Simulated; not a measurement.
Level of theory: DFT PBE, scalar-relativistic, plane waves, PAW. Settings: cutoff 420 eV, Γ-centred meshes spaced at most about 0.3 Å⁻¹ (2π included), Gaussian smearing. No spin polarisation.

These are static total energies at zero pressure.

Compare these two cells of PdPt3Se8, each relaxed at this level.

A.

```xyz
12
Lattice="5.7512 0.0000 0.0000 0.0031 5.9138 0.0000 0.0374 0.0589 9.3333" Properties=species:S:1:pos:R:3 pbc="T T T"
Pd    2.8771    2.9569    0.0000
Pt    0.0000    0.0000    0.0000
Pt    2.8943    0.0295    4.6666
Pt    0.0203    2.9863    4.6666
Se    5.1204    0.7498    5.4137
Se    3.5291    5.2042    0.7421
Se    2.2452    2.2657    3.9199
Se    0.6736    3.7344    8.5847
Se    0.6712    5.2229    3.9196
Se    2.2626    0.7685    8.5911
Se    3.5464    3.7070    5.4134
Se    5.1181    2.2383    0.7486
```

B.

```xyz
12
Lattice="7.5010 0.0000 0.0000 -3.7505 6.4961 0.0000 0.0000 0.0000 6.2824" Properties=species:S:1:pos:R:3 pbc="T T T"
Pd    0.0000    0.0000    0.0000
Pt   -1.8752    3.2480    0.0000
Pt    1.8752    3.2480    0.0000
Pt    3.7505    0.0000    0.0000
Se    0.0000    4.3307    4.9737
Se    1.8802    1.0855    4.9763
Se    3.7505    4.3250    4.9763
Se    5.6208    1.0855    4.9763
Se   -1.8703    5.4105    1.3061
Se    0.0000    2.1710    1.3061
Se    1.8703    5.4105    1.3061
Se    3.7505    2.1654    1.3086
```

Question: Which would you expect to be lower, and how large is the difference?

Answer: B is lower, by 66 meV/atom. A has space group P-1 (No. 2), 26.5 Å³/atom and a gap of 1.08 eV on its mesh; B has Pd and Pt ordered on cadmium iodide sites, space group P-3m1 (No. 164), 25.5 Å³/atom and a gap of 0.48 eV. Counting Se atoms around Pd and Pt (those within 1.25 times the shortest such distance or 1.15 times the sum of covalent radii), A has Pd 4, Pt 4 and B has Pd 6, Pt 6. A holds Se–Se pairs (shortest 2.43 Å); in B the shortest Se–Se distance is 3.39 Å. Both come from invented guesses.

No dispersion correction is applied, so the spacing and binding between layers, chains or molecules are poorly described (P-1, P-3m1), and this can change margins and order among such cells. Spin–orbit coupling, which can matter for Pt, is left out. Kohn–Sham gaps at this level usually fall short of measured ones. Cells relaxed within their symmetry can be saddle points.
